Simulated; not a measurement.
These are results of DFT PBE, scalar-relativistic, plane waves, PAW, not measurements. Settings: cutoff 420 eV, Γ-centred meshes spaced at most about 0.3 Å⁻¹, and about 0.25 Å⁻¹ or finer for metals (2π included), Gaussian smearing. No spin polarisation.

Each guess is relaxed in cell and atoms at zero pressure, on a coarse mesh first where it starts far from rest and then on a converged one. The steps can't lower the symmetry of the start, but it can rise. Energies are static (0 K, no zero-point motion).

Two unrelaxed guesses for TaAl5:

A.

Space group P6/mmm (No. 191). a = 5.192 Å, b = 5.192 Å, c = 4.244 Å, α = 90.00°, β = 90.00°, γ = 120.00°
```
atom  site  symmetry       x       y       z
  Ta    1a     6/mmm  0.0000  0.0000  0.0000
  Al    3g       mmm  0.0000  0.5000  0.5000
  Al    2c      -6m2  0.3333  0.6667  0.0000
```

B.

Space group P-43m (No. 215). a = 4.592 Å, b = 4.592 Å, c = 4.592 Å, α = 90.00°, β = 90.00°, γ = 90.00°
| atom | site | symmetry | x | y | z |
| --- | --- | --- | --- | --- | --- |
| Ta | 1b | -43m | 0.5000 | 0.5000 | 0.5000 |
| Al | 4e | .3m | 0.2470 | 0.2470 | 0.2470 |
| Al | 1a | -43m | 0.0000 | 0.0000 | 0.0000 |

Question: Which guess leads to the lower structure, and by how much?

Answer: A ends lower, by 1.17 eV/atom. A: P6/mmm at 16.5 Å³/atom → P6/mmm (CaCu5 type) at 16.8 Å³/atom; B: P-43m at 16.1 Å³/atom → P-43m at 33.6 Å³/atom. Counting all near atoms (those within 1.25 times the shortest distance at each site; a plus sign parts nearer from farther groups; a slash parts the counts of unlike sites), the end of A has Ta 6+12, Al 8/6+6 and the end of B has Ta 4, Al 2/4. End of A. Conventional cell: a = 5.116 Å, c = 4.453 Å. Ta has 6 Al at 2.95 Å and 12 Al at 3.39 Å; Al on a site of symmetry -6m2 is surrounded by 6 Al at 2.67 Å, 3 Al at 2.95 Å and 3 Ta at 2.95 Å; around Al on a site of symmetry mmm lie 8 Al at 2.56–2.67 Å and 4 Ta at 3.39 Å. End of B. Conventional cell: a = 5.866 Å. Ta has 4 Al at 2.60 Å; Al on a site of symmetry 3m is surrounded by 1 Al at 2.48 Å and 1 Ta at 2.60 Å; around Al on a site of symmetry -43m lie 4 Al at 2.48 Å.

Ends held by symmetry can be saddle points. Neither end is the lowest form computed: that has space group F-43m (No. 216) and lies 0.35 eV/atom below the better end. Even the lowest of the cells shown lies +0.28 eV/atom against the elements. These runs have no spin–orbit coupling, which can matter for Ta. Some types were kept out of the candidates beforehand, so the set may lack a known form.
